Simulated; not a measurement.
BeS (zincblende), relaxed with r2SCAN in a PAW code. It is cubic, F-43m (No. 216); a = 4.869 Å in the conventional setting, 14.43 Å³ an atom. Around Be lie 4 S at 2.11 Å; around S lie 4 Be at 2.11 Å.

The axes x, y and z are those of this cell:
```yaml
crystal:
  lattice:
    - [0.00000, 2.43431, 2.43431]
    - [2.43431, 0.00000, 2.43431]
    - [2.43431, 2.43431, 0.00000]
  atoms:
    - { symbol: Be, position: [0.00000, 0.00000, 0.00000] }
    - { symbol: S, position: [0.25000, 0.25000, 0.25000] }
```

Unstrained: The PBE gap is indirect, 3.135 eV (Γ to X), below the direct gap of 5.617 eV at Γ–K (0.10 of the way from Γ). The r2SCAN gap is indirect, 3.589 eV (Γ to X), below the direct gap of 6.234 eV at Γ. HSE06 gives an indirect gap of 4.085 eV, from Γ to X; the least direct gap is 6.804 eV at Γ–K (0.10 of the way from Γ). Meshes: PBE 10×10×10, r2SCAN 10×10×10, HSE06 6×6×6. Strains are changes of length per length, and xy shears are angles. After each strain the atoms were relaxed again with r2SCAN within the symmetry that the strain leaves, so tilts or polar shifts that break it weren't tested; points keep the names that they have in the unstrained zone. Calculated for a static, non-magnetic cell.

Q: Estimate what isotropic -1.61 % on every length does to the gap.

A: PBE: the gap goes from 3.135 to 3.023 eV (-0.112 eV). r2SCAN: the gap goes from 3.589 to 3.477 eV (-0.112 eV). HSE06: the gap goes from 4.085 to 3.970 eV (-0.115 eV). The r2SCAN energy rises by 10.7 meV an atom.

Q: One strain changed the r2SCAN stress by xx +0.02, yy +0.02, zz 0.00, xy -1.35 GPa (compression positive) and the gap by -0.063 eV (PBE), -0.067 eV (r2SCAN), -0.065 eV (HSE06). Which kind of strain was it, and roughly how large?

A: Xy shear, engineering strain (angle) +1.54 %. The pattern of the stress gives the kind; the size needs the stiffness, so it is an estimate.

Q: Estimate what biaxial -2.22 % in x and y, z held does to the gap.

A: PBE: the gap goes from 3.135 to 2.929 eV (-0.206 eV); with r2SCAN the top three valence levels at Γ, degenerate before, become 2+1 from the top over 135 meV. r2SCAN: the gap goes from 3.589 to 3.379 eV (-0.210 eV). HSE06: the gap goes from 4.085 to 3.873 eV (-0.212 eV). The r2SCAN energy rises by 10.6 meV an atom.

Where an edge lies off the special points, it is a point of the mesh or the k point where a search put PBE's edge or least direct gap, reused for the other functionals, whose own edges may lie a little apart.

The meshes of the hybrids are coarse, so their gaps aren't converged to the digits shown.

The splittings at Γ are without spin-orbit coupling, which regroups them where it is of like size or larger.

Wall times with 2 atoms in the input: PBE single point (4 runs), 1.1 to 2.8 s each; r2SCAN single point (4 runs), 2.5 to 6.8 s each; HSE06 single point (4 runs), 20 to 37 s each. They ran on 2 to 4 threads of Arm Neoverse N1 (where recorded). Launch command of the longest: `dft run input.yaml --threads 2 --pin off --max-ram 2211MiB --backend cpu --events-out ev --progress --plain --runs-dir out`. The times give a sense of scale, and aren't a controlled comparison. Some hosts were shared, and the program was a development build.
